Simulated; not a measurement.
input.yaml

```yaml
crystal:
  lattice:
    - [-2.4669819668, 2.1173589785, 1.3034759642]
    - [2.1173589785, -2.4669819668, 1.3034759642]
    - [2.8241762316, 2.8241762316, -1.9438111077]
  atoms:
    - { symbol: Ir, position: [0.9772476323, 0.0227523677, 1.0] }
    - { symbol: Ir, position: [0.7727523677, 0.2272476323, 0.5] }
hamiltonian:
  xc: revpbe
  pseudopotentials:
    kind: paw
    paw:
      Ir: "pseudopotentials/Ir.paw"
basis:
  ecutwfc: 420
  fft_grid_basis: typed
kpoints:
  mp_grid: { grid: [17, 17, 10], shift: [0, 0, 0] }
magnetization:
  spin_polarized: false
scf:
  occupations: { method: fermi_dirac, width: 0.1 }
  lower_state_search: "off"
output:
  stress: true
```

Terminal output

```
Engine: dft, aarch64-unknown-linux-gnu
Pseudopotentials: kind: paw
Pseudopotential: Ir, paw, valence charge 17, recommended cutoff 420 eV (normal) 
Functional definition: revPBE
  parameter kappa = 1.245
  parameter beta = 0.06672455060314922
  exchange = pbe_x(kappa = kappa, mu = beta*pi^2/3)
  correlation = pbe_c(beta = beta)
Crystal: 2 atoms, lattice volume = 30.637 Å³
Basis set: ecut = 420 eV, 617 PW (Γ)
Bands: 21, of which v1, the nominal top of the filled ones, is band 17 counted from 1 (16 counted from 0)
Symmetry: 4 space group operations
Space group: C2/c (ITA 15), of the structure as read, at distance tolerance 3.1e-5 Å
k-points: 774 of 2890
Non-local potential: Ir, projectors of the file, l = 0: 3, l = 1: 2, l = 2: 2, l = 3: 1
PAW form: soft (Blöchl's): semilocal exchange-correlation on the pseudo side does not see the compensation charge
PAW frozen core: Ir, regenerated for the run's functional, and the local potential with it (the file was generated under x = pbe(κ = 0.804, μ = 0.2195149727645171), c = pbe(β = 0.06672455060314922))
PAW one-centre angular grid: Ir, 590 points (default); XC on 64 Gauss nodes
Initial density: superposition of atomic densities (neutral atoms: chi_scale 0, normalization atom), corrected by the library's trained network
Initial wavefunctions: pseudopotential atomic-orbital guess
Functional: x = revpbe(κ = 1.245, μ = 0.2195149727645171), c = pbe(β = 0.06672455060314922)
SCF iter   1: F=—  HF=-23888.884470 eV  |F-HF|=—  |Δ(HF+E_count)|=         —  Δρ=1.10e-2  dr2=1.01e-2  ethr=1.77e-3  ⟨swp⟩=4.4  Hψ=62035  notcnv=0
SCF iter   2: F=—  HF=-23888.887600 eV  |F-HF|=—  |Δ(HF+E_count)|=   3.13e-3  Δρ=6.39e-3  dr2=3.61e-3  ethr=2.97e-5  ⟨swp⟩=2.3  Hψ=28118  notcnv=0
SCF iter   3: F=—  HF=-23888.888854 eV  |F-HF|=—  |Δ(HF+E_count)|=   1.25e-3  Δρ=4.80e-4  dr2=3.24e-5  ethr=1.06e-5  ⟨swp⟩=2.6  Hψ=22608  notcnv=0
SCF iter   4: F=—  HF=-23888.888856 eV  |F-HF|=—  |Δ(HF+E_count)|=   1.29e-6  Δρ=8.20e-5  dr2=9.55e-7  ethr=9.52e-8  ⟨swp⟩=2.1  Hψ=23618  notcnv=0
iter 5 did not close the SCF: its close was put off for the readings that it lacked (scf_convergence_deferred on its scf_iter line)
SCF iter   5: F=-23888.888856 eV  HF=-23888.888856 eV  |F-HF|=3.98e-8  |Δ(HF+E_count)|=   3.59e-7  Δρ=2.08e-5  dr2=5.93e-8  ethr=2.81e-9  ⟨swp⟩=2.2  Hψ=24173  notcnv=0
SCF iter   6: F=-23888.888856 eV  HF=-23888.888856 eV  |F-HF|=1.03e-9  |Δ(HF+E_count)|=   4.35e-8  Δρ=3.60e-6  dr2=2.71e-9  ethr=1.74e-10  ⟨swp⟩=2.3  Hψ=54037  notcnv=0
SCF 1 converged in 6 iterations: F = -23888.888856 eV  dr2 = 2.71e-9
SCF converged after 6 iterations
Free energy (F): -23888.888856 eV
Harris-Foulkes:  -23888.888856 eV  (|F-HF|=1.03e-9)
Internal energy: -23888.824168 eV  (E = F + TS)
E sigma→0 (E₀):  -23888.856512 eV
Entropy (-TS):   -0.064689 eV (-32.344 meV/atom)
Fermi energy:    23.121294 eV
--- Per-component energies (eV) ---
  E_band       = -237.532397
  E_kinetic    = 1246.599205
  E_local      = -2428.021562  (includes V_loc(G=0)·N_el)
  E_nonlocal   = 145.813124
  E_hartree    = 930.451497
  E_xc         = -535.855874
  E_vxc        = -599.486042  (∫ρ·V_xc dr)
  E_paw        = -18466.248164  (= ΣΔE_a)
  E_vpaw       = -463.339284  (= ΣTr[D̂ρ^β])
  E_aug_tail   = 0.000143  (compensation charges beyond the density's cutoff)
  E_ewald      = -4781.516147
  E_core_change = -0.046389  (= ΣΔE_core)
  E_smearing   = -0.064689  (= −TS)
  E_closure    = 0.000000  (closes the sum)
  Σ components = -23888.888856   (vs F -23888.888856, Δ=0.00e0)
--- Stress (GPa, compression-positive) ---
       12.570094       1.206192       0.068478
        1.206192      12.570094       0.068478
        0.068478       0.068478      13.204119
  P = ⅓ Tr σ = 12.7814 GPa (127.814 kbar)
```

Timing: the revPBE equation of state behind this (2 atoms in its input) took 9.7 s of wall time on 2 threads (processor not recorded). The program was a development build.
